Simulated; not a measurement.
Sr2TiSnO6 on the sites of the cubic perovskite structure (relaxed group P4/mmm) was relaxed with 3 functionals in a PAW code, cell and atoms free, the symmetry of the start kept (meshes: PBE 6×6×4, r2SCAN 6×6×4, PBEsol 6×6×4). (Calculated; spin-unpolarised; the phase may be known or hypothetical.)

The r2SCAN result:
```
Sr Sn O Ti
1.0
     3.99190    0.00000    0.00000
     0.00000    3.99190    0.00000
     0.00000    0.00000    7.95091
Sr Sn O Ti
2 1 6 1
Direct
  0.00000 0.00000 0.74066
  0.00000 0.00000 0.25934
  0.50000 0.50000 0.00000
  0.00000 0.50000 0.00000
  0.50000 0.00000 0.00000
  0.50000 0.50000 0.74161
  0.00000 0.50000 0.50000
  0.50000 0.00000 0.50000
  0.50000 0.50000 0.25839
  0.50000 0.50000 0.50000
```

It is tetragonal, P4/mmm (No. 123); a = 3.992 Å, c = 7.951 Å in the conventional setting, 12.67 Å³ an atom. Around Sr lie 12 O at 2.76–2.87 Å; around Sn lie 6 O at 2.00–2.05 Å; around O lie 2 Sn at 2.00 Å and 4 Sr at 2.87 Å; around O lie 1 Ti at 1.92 Å and 1 Sn at 2.05 Å and 4 Sr at 2.82 Å; around Ti lie 6 O at 1.92–2.00 Å; around O lie 2 Ti at 2.00 Å and 4 Sr at 2.76 Å.

Problem. Order the functionals by the relaxed volume, smallest first.
A. PBE
B. PBEsol
C. r2SCAN

Solution. B (12.59 Å³/atom), C (12.67 Å³/atom), A (13.04 Å³/atom).

Problem. How does the cell change with PBE?

Solution. a = 4.031 Å, c = 8.023 Å; the volume differs by +2.9 % from r2SCAN's. Sr has 12 O at 2.79–2.90 Å; Sn has 6 O at 2.02–2.08 Å; O has 2 Sn at 2.02 Å and 4 Sr at 2.90 Å (further sites aren't listed).

Problem. How does the cell change with PBEsol?

Solution. a = 3.985 Å, c = 7.931 Å; the volume differs by -0.6 % from r2SCAN's. Around Sr lie 12 O at 2.75–2.87 Å; around Sn lie 6 O at 1.99–2.05 Å; around O lie 2 Sn at 1.99 Å and 4 Sr at 2.87 Å (further sites aren't listed).

Problem. Held at the r2SCAN cell, what mean stress does PBE find, and does its sign point to its own minimum?

Solution. Yes. PBE +4.74 GPa, and its relaxed volume is +2.9 % from r2SCAN's. Compression counts positive, so a positive stress asks for a larger cell.

Wall time of the runs with 10 atoms in the input: PBE band structure, 9.5 s; PBEsol relaxation, 34 s; PBE relaxation, 40 s; r2SCAN relaxation, 51 s. They ran on 2 threads of AMD EPYC 7R13 (Zen 3). Launch command: `dft run input.yaml --threads 2 --pin off --max-ram 20275MiB --backend cpu --events-out ev --progress --plain --runs-dir out`. The times give a sense of scale, and aren't a controlled comparison. The hosts were shared, so the times are rough. The program was a development build.
